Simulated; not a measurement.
## A series in volume ratio on Ti2Sn

Plane-wave density functional theory, PAW datasets, Gaussian smearing 0.05 eV: equation of state, the given cell scaled in volume with shape and atoms relaxed at each volume. The results are calculated, by an electronic-structure code.

The cell before it is scaled or strained (space group Fm-3m, No. 225):
```
Ti2Sn
1.0
      0.0000     3.1683     3.1683
      3.1683     0.0000     3.1683
      3.1683     3.1683     0.0000
Ti Sn
2 1
Direct
  0.25000 0.25000 0.25000
  0.75000 0.75000 0.75000
  0.00000 0.00000 0.00000
```

Settings of every row: paw set soft_2; functional PBEsol; spin treatment none; moment partition spheres; spin axis none; wave cutoff 420 eV; k mesh 10x10x10; symmetry use detected.

Atom hubbard u: 0 on all atoms.

Limits: the cell comes from a prototype or a list of computed structures and needn't be the stable phase.

```
row  volume ratio  V (Å³/atom)  pressure (GPa)  energy above given cell (meV per atom)
  1          0.96       20.354           4.292                                   10.83
  2          0.98       20.778           2.005                                    2.54
  3             1       21.202               ?                                       ?
  4          1.02       21.626          -1.912                                    2.65
  5          1.04        22.05          -3.584                                    9.98
```

Question: what pressure should row 3 give?

Worked fit of pressure. Take u = (V_r/V)^(2/3) − 1 with V_r = 21.202 Å³ an atom, which is twice the finite (Eulerian) strain; such expansions in the strain, on which the Birch-Murnaghan equation of state is built, carry the rest volume and the bulk modulus. The shown rows have u = 0.02759, 0.01356, -0.01311, -0.02581. Least squares give pressure = −0.0563 + 146.773 × u + 391.9 × u² GPa; a straight line predicts inner rows, each left out in turn, worse (root mean square 0.16 against 0.0027 GPa). The rows lie off it by 0.001, -0.001, 0.001, -0.001. The pressure vanishes at u = 0.0004, or V = 21.19 Å³ an atom, and there the bulk modulus with shape and atoms relaxed is B = −V dP/dV = (2/3)(1 + u) dP/du = 98.1 GPa. The withheld row has u = 0, so the fit gives −0.0563 + 146.773 × (0) + 391.9 × (0)² = -0.056 GPa.

The calculation gave -0.055 GPa. The fit lies 0.001 GPa (1.8 % of the value, 0.013 % of the column's range) below it, one unit of the last digit.

The other values of row 3: energy above given cell 0 meV per atom.

Run times: 5 of the runs behind this (PBEsol single point; inputs of 3 atoms) needed 2.2 to 9.4 s of wall time each (median 2.3 s), on 4 threads of Arm Neoverse N1. Launch command: `dft run input.yaml --threads 4 --pin off --max-ram 4096MiB --backend cpu --events-out ev --progress --plain --runs-dir out`. The hosts were shared with other jobs. The program was a development build.
